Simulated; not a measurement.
# The perfect armchair MoS2 nanoribbon (N = 8, bare edges), part 2 of 3

Aim: is the armchair MoS2 nanoribbon (N = 8, bare edges) a metal or a semiconductor?

DFT PBE, plane waves, PAW; relaxation of a wire's period (the session's first sound run).

So far. Step 2 (Relaxation of atoms and period): The cell's length comes to 5.471 Å with no moment.

### Step 3. The wire at its relaxed period

This step: DFT PBE, plane waves, PAW; bands of a perfect wire.

At the relaxed period the bands are computed along the axis; those that cross an energy going forward count the channels that a perfect wire would open there.

input.yaml reads:

```yaml
crystal:
  lattice:
    - [18.13, 0.0, 0.0]
    - [0.0, 10.12, 0.0]
    - [0.0, 0.0, 5.4709865159]
  atoms:
    - { symbol: Mo, position: [0.202310266, 0.5, 0.021607016] }
    - { symbol: Mo, position: [0.36810891, 0.5, 0.993829033] }
    - { symbol: Mo, position: [0.543855525, 0.5, 0.000571897] }
    - { symbol: Mo, position: [0.724434119, 0.5, 0.008357826] }
    - { symbol: S, position: [0.187932036, 0.653691081, 0.324303408] }
    - { symbol: S, position: [0.187932036, 0.346308919, 0.324303408] }
    - { symbol: S, position: [0.366116807, 0.651429912, 0.334465323] }
    - { symbol: S, position: [0.366116807, 0.348570088, 0.334465323] }
    - { symbol: S, position: [0.543433922, 0.655101243, 0.333623795] }
    - { symbol: S, position: [0.543433922, 0.344898757, 0.333623795] }
    - { symbol: S, position: [0.718891664, 0.657943404, 0.32875792] }
    - { symbol: S, position: [0.718891664, 0.342056596, 0.32875792] }
    - { symbol: Mo, position: [0.275565881, 0.5, 0.508357826] }
    - { symbol: Mo, position: [0.456144475, 0.5, 0.500571897] }
    - { symbol: Mo, position: [0.63189109, 0.5, 0.493829033] }
    - { symbol: Mo, position: [0.797689734, 0.5, 0.521607016] }
    - { symbol: S, position: [0.281108336, 0.657943404, 0.82875792] }
    - { symbol: S, position: [0.281108336, 0.342056596, 0.82875792] }
    - { symbol: S, position: [0.456566078, 0.655101243, 0.833623795] }
    - { symbol: S, position: [0.456566078, 0.344898757, 0.833623795] }
    - { symbol: S, position: [0.633883193, 0.651429912, 0.834465323] }
    - { symbol: S, position: [0.633883193, 0.348570088, 0.834465323] }
    - { symbol: S, position: [0.812067964, 0.653691081, 0.824303408] }
    - { symbol: S, position: [0.812067964, 0.346308919, 0.824303408] }
kpoints:
  mp_grid: { grid: [1, 1, 15] }
  band_path: { path: ["Γ", Z], npoints: 90 }
scf:
  occupations: { method: fermi_dirac, width: 0.05 }
hamiltonian:
  xc: pbe
output:
  dos: { e_range: [-5, 4] }
  write_potential: true
  write_density: true
  volumetric_format: npy
```

Command:

```bash
$ dft run input.yaml --threads 4 --pin off --max-ram 16384MiB --backend cpu --events-out ev --progress --plain --runs-dir out
```

Numbers of over 12 decimals in the logs are rounded to 6 here.

What it wrote:

```text
[...]
Crystal: 24 atoms, lattice volume = 1003.793 Å³
Basis set: ecut = 420 eV, 19591 PW (Γ)
Bands: 128, of which v1, the nominal top of the filled ones, is band 104 counted from 1 (103 counted from 0)
Symmetry: 4 space group operations
[...]
k-points: 8 of 15 (time reversal used)
[...]
SCF iter   1: F=—  HF=-54094.744678 eV  |F-HF|=—  |Δ(HF+E_count)|=         —  Δρ=8.63e-3  dr2=9.52e-1  ethr=1.77e-3  ⟨swp⟩=8.0  Hψ=4605  notcnv=0  defer=13
[...]
SCF iter  13: F=-54094.660826 eV  HF=-54094.660826 eV  |F-HF|=8.90e-9  |Δ(HF+E_count)|=   2.78e-8  Δρ=9.02e-7  dr2=1.85e-8  ethr=4.81e-11  ⟨swp⟩=8.5  Hψ=3481  notcnv=0
SCF 1 converged in 13 iterations: F = -54094.660826 eV  dr2 = 1.85e-8
[...]
NSCF: frozen V_eff on 91 k-points
WARN: The output density's exchange-correlation potential varies sharply where the density is thin. Do not read a vacuum level from v_tot or v_xc, or from such a field of the output density. On a cell that repeats whose density bears no net charge and no dipole along the vacuum's axis use v_es (v_loc + v_h of the components); under efield.dipole_correction with no amplitude use v_es + v_field, which holds any externa [...]
SCF converged after 13 iterations
Free energy (F): -54094.660826 eV
[...]
Internal energy: -54094.656615 eV  (E = F + TS)
E sigma→0 (E₀):  -54094.658721 eV
Entropy (-TS):   -0.004211 eV (-0.175 meV/atom)
Fermi energy:    1.602614 eV
[...]
--- Band table (eV; the first three rows and the last of 8) ---
  k-point 0: bands = [... 100 lower, 1.0368, 1.0544, 1.3125, 1.3527, 1.8824, 1.9343, 1.9417, 1.9500, ... 20 higher]
  k-point 1: bands = [... 100 lower, 1.0341, 1.0629, 1.3104, 1.3326, 1.9016, 1.9375, 1.9520, 1.9536, ... 20 higher]
  k-point 2: bands = [... 100 lower, 1.0325, 1.0841, 1.2822, 1.2973, 1.9284, 1.9563, 1.9591, 2.0129, ... 20 higher]
  k-point 7: bands = [... 100 lower, 1.0951, 1.1058, 1.1920, 1.2008, 1.9760, 1.9783, 2.4029, 2.4272, ... 20 higher]
```

Run time: 6.3 min. Hardware: 4 threads of Arm Neoverse V1, shared host; peak memory 6.9 GiB; 25 min of CPU time.

Numbers from this step:

```
energy at zero smearing : -54094.6587 eV
band gap                : 0.5297 eV
```

The electronic bands at the labelled points (eV, zero at the Fermi level; v1 is the highest filled band, c1 the lowest empty one):

```
  point     v4     v3     v2     v1    c1    c2    c3    c4
      Γ  -0.57  -0.55  -0.29  -0.25  0.28  0.33  0.34  0.35
halfway  -0.56  -0.48  -0.41  -0.36  0.32  0.36  0.52  0.58
      Z  -0.50  -0.50  -0.41  -0.41  0.38  0.38  0.82  0.82
```

The gap is 0.530 eV, with spin left out.

The path shows a direct gap of 0.53 eV (valence top at Γ, conduction bottom at Γ).

### Step 4. Strain along the wire, period over the relaxed period 0.96, k-mesh 1×1×12

This step: DFT PBE, plane waves, PAW; relaxation at a fixed period.

The period is set to 0.96 times the relaxed one and the atoms relax within it: strain changes bond lengths and angles, which shifts the bands against each other. Against the first PBE run of this kind, the mesh along the wire has 12 points against 15.

The cell differs from the one that the last finished run ended in (c 5.471 → 5.252 Å).

Changes to input.yaml since step 3:

```diff
@@ -4,5 +4,5 @@
     - [0.0, 10.12, 0.0]
-    - [0.0, 0.0, 5.4709865159]
+    - [0.0, 0.0, 5.2521470553]
   atoms:
-    - { symbol: Mo, position: [0.202310266, 0.5, 0.021607016] }
+    - { symbol: Mo, position: [0.202310266, 0.5, 0.021607016], spin: 0.3 }
     - { symbol: Mo, position: [0.36810891, 0.5, 0.993829033] }
@@ -21,3 +21,3 @@
     - { symbol: Mo, position: [0.63189109, 0.5, 0.493829033] }
-    - { symbol: Mo, position: [0.797689734, 0.5, 0.521607016] }
+    - { symbol: Mo, position: [0.797689734, 0.5, 0.521607016], spin: 0.3 }
     - { symbol: S, position: [0.281108336, 0.657943404, 0.82875792] }
@@ -30,4 +30,6 @@
     - { symbol: S, position: [0.812067964, 0.346308919, 0.824303408] }
+magnetization:
+  spin_polarized: true
 kpoints:
-  mp_grid: { grid: [1, 1, 15] }
+  mp_grid: { grid: [1, 1, 12] }
   band_path: { path: ["Γ", Z], npoints: 90 }
@@ -37,6 +39,6 @@
   xc: pbe
+relax:
+  max_steps: 40
+  f_tol: 0.02
 output:
-  dos: { e_range: [-5, 4] }
-  write_potential: true
-  write_density: true
-  volumetric_format: npy
+  stress: true
```

What it wrote:

```text
Warning: output.stress: scf.convergence.dr2_threshold = 1e-7 eV (the SCF's general default) is looser than the 2.4e-9 eV advised for a printed stress (1e-10 eV for each atom of the cell: 24). What an SCF threshold leaves in a stress goes as its square root, and in the free energy as the threshold itself, and one threshold admits the most on a small cell: [figures from the program's tests cut] Every solve of this run  [...]
[...]
Crystal: 24 atoms, lattice volume = 963.641 Å³
Basis set: ecut = 420 eV, 18817 PW (Γ), exchange–correlation on 250×144×72 points (8 copies of the dense FFT grid, shifted against one another)
Bands: 129, of which v1, the nominal top of the filled ones, is band 104 counted from 1 (103 counted from 0)
Symmetry: 4 space group operations
[...]
k-points: 7 of 12 (time reversal used)
[...]
Starting moments: Σ|m| = 0.6 μB on 2 of 24 sites
[...]
SCF iter   1: F=—  HF=-54106.514904 eV  |F-HF|=—  |Δ(HF+E_count)|=         —  Δρ=2.99e-2 (↑2.99e-2 ↓2.90e-2)  dr2=5.17e1  dr2_m=1.39e-2  M=0.020 μB ∫|m|=0.476 μB  β_m=0.30  ethr=3.10e-3  ⟨swp⟩=7.3  Hψ=8157  notcnv=0  defer=1
[...]
SCF iter  15: F=-54094.084362 eV  HF=-54094.084362 eV  |F-HF|=2.67e-7  |Δ(HF+E_count)|=   1.27e-7  Δρ=2.08e-6 (↑2.08e-6 ↓1.10e-6)  dr2=3.00e-7  dr2_m=6.13e-9  M=0.000 μB ∫|m|=0.001 μB  ethr=1.39e-10  ⟨swp⟩=1.0  Hψ=5004  notcnv=0
[...]
SCF 1 converged in 15 iterations: F = -54094.084362 eV  dr2 = 3.00e-7
[...]
relax step   1: F+E_penalty+E_count = -54094.08436164 eV  Δ(F+E_penalty+E_count) = +0.000e0 eV  max|allowed force component| = 1.080e0 eV/Å  Δτ_max = 0.0000 Å  (15 SCF iters, dr2 threshold 1.00e-5 eV, accepted)
[...]
SCF iter  11: F=-54094.267956 eV  HF=-54094.268013 eV  |F-HF|=5.65e-5  |Δ(HF+E_count)|=   2.26e-5  Δρ=2.18e-5 (↑2.18e-5 ↓2.10e-5)  dr2=6.02e-5  dr2_m=2.17e-9  M=-0.000 μB ∫|m|=0.000 μB  ethr=3.95e-9  ⟨swp⟩=2.0  Hψ=5228  notcnv=0
[...]
SCF 2 converged in 11 iterations: F = -54094.267956 eV  dr2 = 6.02e-5
[...]
relax step   2: F+E_penalty+E_count = -54094.26795646 eV  Δ(F+E_penalty+E_count) = -1.836e-1 eV  max|allowed force component| = 4.303e-1 eV/Å  Δτ_max = 0.1811 Å  (11 SCF iters, dr2 threshold 7.29e-5 eV, accepted)
SCF iter   1: F=—  HF=-54094.329369 eV  |F-HF|=—  |Δ(HF+E_count)|=         —  Δρ=2.20e-3 (↑2.20e-3 ↓2.18e-3)  dr2=1.48e-1  dr2_m=1.07e-3  M=-0.000 μB ∫|m|=0.015 μB  β_m=0.30  ethr=1.25e-3  ⟨swp⟩=4.0  Hψ=3758  notcnv=0  defer=186
[...]
SCF iter  11: F=-54094.310085 eV  HF=-54094.310089 eV  |F-HF|=4.32e-6  |Δ(HF+E_count)|=   1.05e-6  Δρ=6.66e-6 (↑6.31e-6 ↓6.66e-6)  dr2=4.64e-6  dr2_m=4.33e-10  M=-0.000 μB ∫|m|=0.000 μB  ethr=8.61e-10  ⟨swp⟩=1.1  Hψ=4382  notcnv=0
[...]
SCF 3 converged in 11 iterations: F = -54094.310085 eV  dr2 = 4.64e-6
relax step   3: F+E_penalty+E_count = -54094.31008485 eV  Δ(F+E_penalty+E_count) = -4.213e-2 eV  max|allowed force component| = 1.887e-1 eV/Å  Δτ_max = 0.0794 Å  (11 SCF iters, dr2 threshold 1.16e-5 eV, accepted)
[...]
relax step   4: F+E_penalty+E_count = -54094.31395848 eV  Δ(F+E_penalty+E_count) = -3.874e-3 eV  max|allowed force component| = 1.062e-1 eV/Å  Δτ_max = 0.0060 Å  (6 SCF iters, dr2 threshold 5.65e-6 eV, accepted)
[...]
relax step   5: F+E_penalty+E_count = -54094.31454554 eV  Δ(F+E_penalty+E_count) = -5.871e-4 eV  max|allowed force component| = 5.086e-2 eV/Å  Δτ_max = 0.0124 Å  (7 SCF iters, dr2 threshold 2.17e-6 eV, accepted)
[...]
relax step   6: F+E_penalty+E_count = -54094.31574949 eV  Δ(F+E_penalty+E_count) = -1.204e-3 eV  max|allowed force component| = 6.995e-3 eV/Å  Δτ_max = 0.0063 Å  (9 SCF iters, dr2 threshold 5.94e-7 eV, accepted)
[...]
SCF iter   4: F=-54094.315750 eV  HF=-54094.315750 eV  |F-HF|=1.21e-8  |Δ(HF+E_count)|=   9.90e-9  Δρ=3.47e-7 (↑3.45e-7 ↓3.47e-7)  dr2=1.32e-8  dr2_m=3.13e-14  M=0.000 μB ∫|m|=0.000 μB  ethr=1.01e-11  ⟨swp⟩=1.1  Hψ=4318  notcnv=0
[...]
SCF 7 converged in 4 iterations: F = -54094.315750 eV  dr2 = 1.32e-8
relax step   7: F+E_penalty+E_count = -54094.31574979 eV  Δ(F+E_penalty+E_count) = -3.001e-7 eV  max|allowed force component| = 6.987e-3 eV/Å  Δτ_max = 0.0000 Å  (4 SCF iters, accepted)
[...]
the band table was solved once a step of the walk had ended and its energy, with any forces and stress, was formed, with the checks that follow a solve (8925 applications of the Hamiltonian). They found nothing against the state; the energy, forces and stress were not computed again (output.eigenvalues in the input reference)
[...]
SCF converged after 4 iterations
Magnetization: 0.0000 μB (104.0000 up, 104.0000 down)
Absolute magnetization: 0.0000 μB (∫|ρ↑−ρ↓|, with the PAW one-centre terms)
[...]
Per-site moments (μB) at R_I (Å): [(1.0581526849882168e-7, 0.947968), (-1.085451699149234e-8, 0.981505), (3.831606693945762e-8, 0.979634), (-7.726314682975315e-8, 0.971502), (-1.6577624276804243e-8, 0.947968), (-1.6577624197922613e-8, 0.947968), (4.765197446318693e-9, 0.981505), (4.765197456902411e-9, 0.981505), (-8.825655642346852e-9, 0.979634), (-8.825655585634687e-9, 0.979634), (-1.2734296755097273e-8, 0.971502),  [...]
Free energy (F): -54094.315750 eV
[...]
Internal energy: -54094.311279 eV  (E = F + TS)
E sigma→0 (E₀):  -54094.313515 eV
Entropy (-TS):   -0.004471 eV (-0.186 meV/atom)
Fermi energy:    1.907215 eV
[...]
--- Forces (eV/Å), atoms counted from 1 ---
  atom   1  Mo     0.00540461     0.00000000    -0.00047694
  atom   2  Mo     0.00116129     0.00000000    -0.00454931
  atom   3  Mo     0.00031871     0.00000000     0.00054380
  atom   4  Mo    -0.00136682     0.00000000     0.00698391
  atom   5  S     -0.00497114     0.00003455    -0.00035728
  atom   6  S     -0.00497114    -0.00003455    -0.00035728
  atom   7  S      0.00169533     0.00178748    -0.00277755
  atom   8  S      0.00169533    -0.00178748    -0.00277755
  atom   9  S      0.00550591    -0.00015201     0.00255964
  atom  10  S      0.00550591     0.00015201     0.00255964
  atom  11  S     -0.00245864    -0.00258803    -0.00069264
  atom  12  S     -0.00245864     0.00258803    -0.00069264
  atom  13  Mo     0.00136682     0.00000000     0.00698391
  atom  14  Mo    -0.00031871     0.00000000     0.00054380
  atom  15  Mo    -0.00116129     0.00000000    -0.00454931
  atom  16  Mo    -0.00540461     0.00000000    -0.00047694
  atom  17  S      0.00245864    -0.00258803    -0.00069264
  atom  18  S      0.00245864     0.00258803    -0.00069264
  atom  19  S     -0.00550591    -0.00015201     0.00255964
  atom  20  S     -0.00550591     0.00015201     0.00255964
  atom  21  S     -0.00169533     0.00178748    -0.00277755
  atom  22  S     -0.00169533    -0.00178748    -0.00277755
  atom  23  S      0.00497114     0.00003455    -0.00035728
  atom  24  S      0.00497114    -0.00003455    -0.00035728
  max |Σ_I F_I| component: 6.84e-5 eV/Å
--- Stress (GPa, compression-positive) ---
       -0.013989       0.000000       0.000000
        0.000000       0.038923       0.000000
        0.000000       0.000000       2.792195
  P = ⅓ Tr σ = 0.9390 GPa (9.390 kbar)
--- Band table (eV; the first three rows and the last of 14) ---
  k-point 0 ↑: bands = [... 100 lower, 1.4476, 1.4520, 1.6644, 1.6713, 2.1464, 2.1775, 2.2798, 2.3023, ... 21 higher]
  k-point 1 ↑: bands = [... 100 lower, 1.4433, 1.4605, 1.6256, 1.6399, 2.1882, 2.2270, 2.2669, 2.2970, ... 21 higher]
  k-point 2 ↑: bands = [... 100 lower, 1.4366, 1.4770, 1.5199, 1.5638, 2.2439, 2.2857, 2.3026, 2.3565, ... 21 higher]
  k-point 6 ↓: bands = [... 100 lower, 1.3095, 1.3095, 1.4082, 1.4082, 2.3116, 2.3116, 2.7152, 2.7152, ... 21 higher]
--- Relaxed structure (7 steps of the walk, 7 accepted, 0 SCFs on fresh bases) ---
  F+E_penalty+E_count = -54094.31574979 eV   max|allowed force component| = 6.987e-3 eV/Å
  atoms:
    - { symbol: Mo, position: [0.197212, 0.5, 0.00890832] }
    - { symbol: Mo, position: [0.366722, 0.5, 0.993101] }
    - { symbol: Mo, position: [0.544452, 0.5, -0.00183173] }
    - { symbol: Mo, position: [0.726728, 0.5, 0.00453367] }
    - { symbol: S, position: [0.182265, 0.653003, 0.328093] }
    - { symbol: S, position: [0.182265, 0.346997, 0.328093] }
    - { symbol: S, position: [0.364749, 0.653429, 0.336315] }
    - { symbol: S, position: [0.364749, 0.346571, 0.336315] }
    - { symbol: S, position: [0.544134, 0.656468, 0.335160] }
    - { symbol: S, position: [0.544134, 0.343532, 0.335160] }
    - { symbol: S, position: [0.721351, 0.659022, 0.331410] }
    - { symbol: S, position: [0.721351, 0.340978, 0.331410] }
    - { symbol: Mo, position: [0.273272, 0.5, 0.504534] }
    - { symbol: Mo, position: [0.455548, 0.5, 0.498168] }
    - { symbol: Mo, position: [0.633278, 0.5, 0.493101] }
    - { symbol: Mo, position: [0.802788, 0.5, 0.508908] }
    - { symbol: S, position: [0.278649, 0.659022, 0.831410] }
    - { symbol: S, position: [0.278649, 0.340978, 0.831410] }
    - { symbol: S, position: [0.455866, 0.656468, 0.835160] }
    - { symbol: S, position: [0.455866, 0.343532, 0.835160] }
    - { symbol: S, position: [0.635251, 0.653429, 0.836315] }
    - { symbol: S, position: [0.635251, 0.346571, 0.836315] }
    - { symbol: S, position: [0.817735, 0.653003, 0.828093] }
    - { symbol: S, position: [0.817735, 0.346997, 0.828093] }
```

It took 18 min on 4 threads; peak memory 10 GiB.

Step by step:

```
step  energy less that of the first step (eV)  largest force component (eV/Å)
   1                                   0.0000                          1.0801
   2                                  -0.1836                          0.4303
   3                                  -0.2257                          0.1887
   4                                  -0.2296                          0.1062
   5                                  -0.2302                          0.0509
   6                                  -0.2314                          0.0070
   7                                  -0.2314                          0.0070
```

Forces are held to the 4 operations that the run works with; a distortion that breaks them can't arise in this run.

The atoms that moved most (Å):

```
atom      dx      dy      dz  length
Mo16   0.092   0.000  -0.067   0.114
 Mo1  -0.092   0.000  -0.067   0.114
  S6  -0.103   0.007   0.020   0.105
  S5  -0.103  -0.007   0.020   0.105
 S24   0.103   0.007   0.020   0.105
 S23   0.103  -0.007   0.020   0.105
 S17  -0.045   0.011   0.014   0.048
 S18  -0.045  -0.011   0.014   0.048
```

Final coordinates:

```xyz
24
Lattice="18.1300 0.0000 0.0000 0.0000 10.1200 0.0000 0.0000 0.0000 5.2521" Properties=species:S:1:pos:R:3
Mo    3.5755    5.0600    0.0468
Mo    6.6487    5.0600    5.2159
Mo    9.8709    5.0600   -0.0096
Mo   13.1756    5.0600    0.0238
S     3.3045    6.6084    1.7232
S     3.3045    3.5116    1.7232
S     6.6129    6.6127    1.7664
S     6.6129    3.5073    1.7664
S     9.8652    6.6435    1.7603
S     9.8652    3.4765    1.7603
S    13.0781    6.6693    1.7406
S    13.0781    3.4507    1.7406
Mo    4.9544    5.0600    2.6499
Mo    8.2591    5.0600    2.6165
Mo   11.4813    5.0600    2.5898
Mo   14.5545    5.0600    2.6729
S     5.0519    6.6693    4.3667
S     5.0519    3.4507    4.3667
S     8.2648    6.6435    4.3864
S     8.2648    3.4765    4.3864
S    11.5171    6.6127    4.3924
S    11.5171    3.5073    4.3924
S    14.8255    6.6084    4.3493
S    14.8255    3.5116    4.3493
```

This step gave:

- energy at zero smearing: -54094.3135 eV
- band gap: 0.475 eV

The gap is 0.475 eV, against 0.530 eV under PBE at the relaxed period, with no moment.

### Step 5. At a strained period, period over the relaxed period 0.98, k-mesh 1×1×12

The period is set to 0.98 times the relaxed one and the atoms relax within it: strain changes bond lengths and angles, which shifts the bands against each other. Against the first PBE run of this kind, the mesh along the wire has 12 points against 15.

The cell differs from the one that the last finished run ended in (c 5.252 → 5.362 Å).

Changes to input.yaml since step 4:

```diff
@@ -4,3 +4,3 @@
     - [0.0, 10.12, 0.0]
-    - [0.0, 0.0, 5.2521470553]
+    - [0.0, 0.0, 5.3615667856]
   atoms:
```

What it wrote:

```text
[...]
Crystal: 24 atoms, lattice volume = 983.717 Å³
Basis set: ecut = 420 eV, 19189 PW (Γ), exchange–correlation on 250×144×72 points (8 copies of the dense FFT grid, shifted against one another)
Bands: 129, of which v1, the nominal top of the filled ones, is band 104 counted from 1 (103 counted from 0)
[...]
- { symbol: Mo, position: [0.455848, 0.5, 0.499455] }
    - { symbol: Mo, position: [0.632493, 0.5, 0.493525] }
    - { symbol: Mo, position: [0.799939, 0.5, 0.515615] }
[...]
- { symbol: S, position: [0.634551, 0.652436, 0.835352] }
    - { symbol: S, position: [0.634551, 0.347564, 0.835352] }
    - { symbol: S, position: [0.814758, 0.653453, 0.826067] }
    - { symbol: S, position: [0.814758, 0.346547, 0.826067] }
[key lines of the parts left out:]
SCF converged after 8 iterations
Magnetization: 0.0000 μB (104.0000 up, 104.0000 down)
Free energy (F): -54094.575585 eV
Fermi energy:    1.747365 eV
P = ⅓ Tr σ = 0.4650 GPa (4.650 kbar)
```

The job ended after 18 min (4 threads; peak memory 11 GiB).

Step by step:

```
step  energy less that of the first step (eV)  largest force component (eV/Å)
   1                                   0.0000                          0.5179
   2                                  -0.0411                          0.2199
   3                                  -0.0527                          0.0898
   4                                  -0.0536                          0.0535
   5                                  -0.0539                          0.0213
   6                                  -0.0540                          0.0038
```

The run keeps the 4 symmetry operations that it works with, so distortions that break them were not tested.

The atoms that moved most (Å):

```
atom      dx      dy      dz  length
Mo16   0.041   0.000  -0.032   0.052
 Mo1  -0.041   0.000  -0.032   0.052
  S6  -0.049   0.002   0.009   0.050
  S5  -0.049  -0.002   0.009   0.050
 S24   0.049   0.002   0.009   0.050
 S23   0.049  -0.002   0.009   0.050
 Mo4   0.020   0.000  -0.009   0.022
Mo13  -0.020   0.000  -0.009   0.022
```

Final coordinates:

```cif
data_structure
_symmetry_space_group_name_H-M 'P 1'
_symmetry_Int_Tables_number 1
_cell_length_a 18.1300
_cell_length_b 10.1200
_cell_length_c 5.3616
_cell_angle_alpha 90.000
_cell_angle_beta 90.000
_cell_angle_gamma 90.000
_cell_volume 983.72
loop_
_atom_site_label
_atom_site_type_symbol
_atom_site_fract_x
_atom_site_fract_y
_atom_site_fract_z
_atom_site_occupancy
Mo1 Mo 0.20006 0.50000 0.01562 1
Mo2 Mo 0.36751 0.50000 0.99353 1
Mo3 Mo 0.54415 0.50000 0.99946 1
Mo4 Mo 0.72552 0.50000 0.00673 1
S5 S 0.18524 0.65345 0.32607 1
S6 S 0.18524 0.34655 0.32607 1
S7 S 0.36545 0.65244 0.33535 1
S8 S 0.36545 0.34756 0.33535 1
S9 S 0.54372 0.65582 0.33433 1
S10 S 0.54372 0.34418 0.33433 1
S11 S 0.71991 0.65858 0.32992 1
S12 S 0.71991 0.34142 0.32992 1
Mo13 Mo 0.27448 0.50000 0.50673 1
Mo14 Mo 0.45585 0.50000 0.49946 1
Mo15 Mo 0.63249 0.50000 0.49353 1
Mo16 Mo 0.79994 0.50000 0.51562 1
S17 S 0.28009 0.65858 0.82992 1
S18 S 0.28009 0.34142 0.82992 1
S19 S 0.45628 0.65582 0.83433 1
S20 S 0.45628 0.34418 0.83433 1
S21 S 0.63455 0.65244 0.83535 1
S22 S 0.63455 0.34756 0.83535 1
S23 S 0.81476 0.65345 0.82607 1
S24 S 0.81476 0.34655 0.82607 1
```

The gap is 0.506 eV, against 0.530 eV under PBE at the relaxed period, with no moment.

(Continued in part 3 of 3.)

[Logs are printed without paths, hosts, clocks, repeated set-up lines and the standing remarks that a program may print on its own settings, such as how far it seeks lower states.]

[Hosts, paths, dates, database ids (printed as entryN), source tags and the programs' standing remarks are cut or masked in the printed files.]
